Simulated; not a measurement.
**BaMn2Sb2 (I4/mmm): equation of state**

One table from this session's results is given with a row withheld; the runs are named, their logs left out.

Method: DFT PBE, scalar-relativistic, plane waves, PAW.

These runs use a low cutoff (300 eV) and a coarse mesh on purpose, to show what cheap settings give: their numbers aren't properties of the material.

## The structure to begin with

It takes space group I4/mmm (No. 139, tetragonal). Conventional cell: a = 4.397 Å, b = 4.397 Å, c = 14.079 Å, α = 90.00°, β = 90.00°, γ = 90.00°. Ba (site symmetry 4/mmm) is surrounded by 8 Sb at 3.66 Å and 8 Mn at 4.15 Å. Around Mn (site symmetry -4m2) lie 4 Sb at 2.71 Å and 4 Mn at 3.11 Å. Sb (site symmetry 4mm) has 4 Mn at 2.71 Å as nearest neighbours.

As a file:

```cif
data_structure
_symmetry_space_group_name_H-M 'I4/mmm'
_symmetry_Int_Tables_number 139
_cell_length_a 4.3966
_cell_length_b 4.3966
_cell_length_c 14.0790
_cell_angle_alpha 90.000
_cell_angle_beta 90.000
_cell_angle_gamma 90.000
_cell_volume 272.15
loop_
_atom_site_label
_atom_site_type_symbol
_atom_site_symmetry_multiplicity
_atom_site_Wyckoff_symbol
_atom_site_fract_x
_atom_site_fract_y
_atom_site_fract_z
_atom_site_occupancy
Ba1 Ba 2 a 0.00000 0.00000 0.00000 1
Mn1 Mn 4 d 0.00000 0.50000 0.25000 1
Sb1 Sb 4 e 0.00000 0.00000 0.36311 1
```

This cell comes from an earlier session at PBE: 27.215 Å³/atom at -0.01 GPa, on a 6×6×6 mesh. The large moments point both ways and cancel.

Volume factors to run: 0.980, 1.020, 0.960, 1.040.

The first run:

File input.yaml:

```yaml
crystal:
  lattice:
    - [-2.183546641, 2.183546641, 6.9922670751]
    - [2.183546641, -2.183546641, 6.9922670751]
    - [2.183546641, 2.183546641, -6.9922670751]
  atoms:
    - { symbol: Ba, position: [0.0, 0.0, 0.0] }
    - { symbol: Mn, position: [0.75, 0.25, 0.5], spin: 4.09 }
    - { symbol: Mn, position: [0.25, 0.75, 0.5], spin: -4.09 }
    - { symbol: Sb, position: [0.363107313, 0.363107313, 0.0] }
    - { symbol: Sb, position: [0.636892687, 0.636892687, 0.0] }
basis:
  ecutwfc: 300
  ecutrho_ratio: 4
kpoints:
  mp_grid: { grid: [6, 6, 6] }
hamiltonian:
  xc: pbe
scf:
  occupations: { method: gaussian, width: 0.05 }
output:
  forces: true
  stress: true
  eigenvalues: true
  populations: true
magnetization:
  spin_polarized: true
relax:
  f_tol: 0.01
  max_steps: 40
  cell: { stress_tol: 0.1, fix: [volume] }
```

The run is started by

```bash
> dft run input.yaml --threads 1 --pin off --max-ram 2560MiB --backend cpu --events-out ev --progress --plain --runs-dir out
```

Steps of the session up to this table: Volume × 0.980; At 1.020 of the relaxed volume; At 0.960 of the relaxed volume; Scaling the volume by 1.040.

One table of the session follows, with a row left open; its other results are not shown here.

It belongs to the step «Energy and pressure against volume». 

| volume (Å³/atom) | energy (meV/atom) | pressure (GPa) | gap (eV) | moment of atom 2 (μB) |
| --- | --- | --- | --- | --- |
| 26.126 | 6.02 | 1.78 | 0.09 | 3.64 |
| 26.671 | 1.49 | 0.85 | 0.14 | 3.68 |
| 27.215 | 0.00 | -0.01 | 0.17 | 3.72 |
| 27.759 | ? | ? | ? | ? |
| 28.304 | 5.18 | -1.42 | 0.25 | 3.79 |

**Question.** Estimate the row for volume (Å³/atom) = 27.759.

Worked estimate for «energy (meV/atom)». A straight line through the neighbours (27.215, 0.00) and (28.304, 5.18) gives 0.00 + (5.18 − 0.00) × (27.759 − 27.215) / (28.304 − 27.215) = 2.59; a parabola fitted to 3 rows on both sides gives 1.23.

As computed: energy (meV/atom): 1.52; pressure (GPa): -0.75; gap (eV): 0.21; moment of atom 2 (μB): 3.75. In «energy (meV/atom)» the line misses by +1.07 and the parabola by -0.29.

Limits of these values: Warnings in the runs' records: cutoff below recommended, stability check not made.

Timing: 5 of the runs behind this (inputs of 5 atoms) took 83 s to 2.6 min of wall time each (median 97 s), on one thread of Intel Xeon Platinum 8488C (Sapphire Rapids). The hosts were shared, so the times are rough. The program was a development build.
